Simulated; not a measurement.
## G0W0 run on HgF$_{2}$ (Fm-3m)

These are results of G0W0@PBE, full frequency by contour deformation, hard PAW set made for 700 eV, band sums completed-dev, not measurements.

Input files:

```yaml
crystal:
  lattice:
    - [0.0, 2.75, 2.75]
    - [2.75, 0.0, 2.75]
    - [2.75, 2.75, 0.0]
  atoms:
    - { symbol: Hg, position: [0.0, 0.0, 0.0] }
    - { symbol: F, position: [0.25, 0.25, 0.25] }
    - { symbol: F, position: [0.75, 0.75, 0.75] }
basis:
  precision: f64
  xc_grid: 2
  ecutwfc: 700
  ecutrho_ratio: 4
kpoints:
  mp_grid: { grid: [4, 4, 4], shift: [0, 0, 0] }
hamiltonian:
  xc: pbe
  dispersion: none
  pseudopotentials:
    kind: paw
    paw:
      F: "pseudopotentials/F.paw"
      Hg: "pseudopotentials/Hg.paw"
magnetization:
  spin_polarized: false
scf:
  lower_state_search: "off"
  max_iter: 200
  occupations: { method: fixed }
  convergence: { dr2_threshold: "1e-10 eV" }
output: {}
gw:
  n_empty_bands: 109
  ecut_chi: 200
  ecutfock_ratio: 2
  qp_bands: [v1, c1]
  screening: { model: contour_deformation }
  band_sum: completed
```

Linearised quasiparticle energies, zero at the top filled Kohn-Sham level among these points. VB is the top filled band, CB the lowest empty one. A question mark flags a row in doubt, often one that sits on a pole of the self-energy, where Z and the linearised level mean nothing.

```
k  band  ε_KS (eV)  Σx − Vxc (eV)  Σc (eV)     Z  ε_QP (eV)
Γ    VB       0.00          -6.74     3.63  0.73     -2.28?
Γ    CB       0.93           4.21    -4.00  0.81       1.10
```

Electronic (ion-clamped) dielectric constant on this mesh, from the head of the inverse dielectric matrix: 3.9.

This ran on a trial build of the method. The cell is a model at fixed atoms and needn't be the relaxed known crystal. Spin-orbit coupling is left out. The mesh is coarse, so these are values at the stated settings, not converged ones. The response is still cut, so the gap isn't quite at its basis limit. The build that completes the sums treats q → 0 its own way, which shifts gaps on a coarse mesh by up to tenths of an eV.
